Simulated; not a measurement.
The guess for CaCl2 was made by a generator: 3-, 6-connected net, the two elements on its two kinds of vertex (Cmc2_1, No. 36). The dimensions are guesses.

```xyz
6
Lattice="3.5229 -3.6337 0.0000 3.5229 3.6337 0.0000 0.0000 0.0000 6.6441" Properties=species:S:1:pos:R:3 pbc="T T T"
Ca    3.5229   -1.1343    5.2199
Ca    3.5229    1.1343    1.8978
Cl    1.8082   -0.7314    0.7117
Cl    5.2376    0.7314    4.0338
Cl    1.8082    0.7314    4.0338
Cl    5.2376   -0.7314    0.7117
```

Level of theory: DFT PBE, scalar-relativistic, plane waves, PAW. Cutoff 420 eV, Gaussian smearing, Γ-centred meshes. Cell and atoms relax on a converged mesh. The steps can't lower the symmetry of their start. No spin polarisation.

A guess keeps its type if space group and coordination stay and the shape of the cell changes little (axis ratios within about 15 %, angles within 6°); the volume may change.

**Question.** Does it keep its structure type, or change into something else?

**Answer.** It keeps its type. The symmetry stays Cmc2_1 (No. 36). The volume per atom shrinks by 1.7 %, from 28.4 to 27.9 Å³. The shortest distance goes from 2.77 Å (Ca–Cl) to 2.78 Å (Ca–Cl). Counting neighbours within 15 % of an atom's shortest distance, the start has Ca 6, Cl 3 and the end Ca 6, Cl 3.

The last run used a 6×6×4 mesh (in the run's order of axes) for its 6-atom cell and Gaussian smearing of 0.02 eV. A structure relaxed within its symmetry needn't be a true minimum.

Wall-clock times with 6 atoms in the input, where recorded: PBE single point, 7.5 s; PBE cell relaxation, 87 s. They ran on one thread of Intel Xeon Platinum 8375C (Ice Lake). Launch command: `dft run input.yaml --threads 1 --pin off --max-ram 2560MiB --backend cpu --events-out ev --progress --plain --runs-dir out`. Each time covers all that its run computed. The hosts were shared, so the times are rough. The program was a development build.
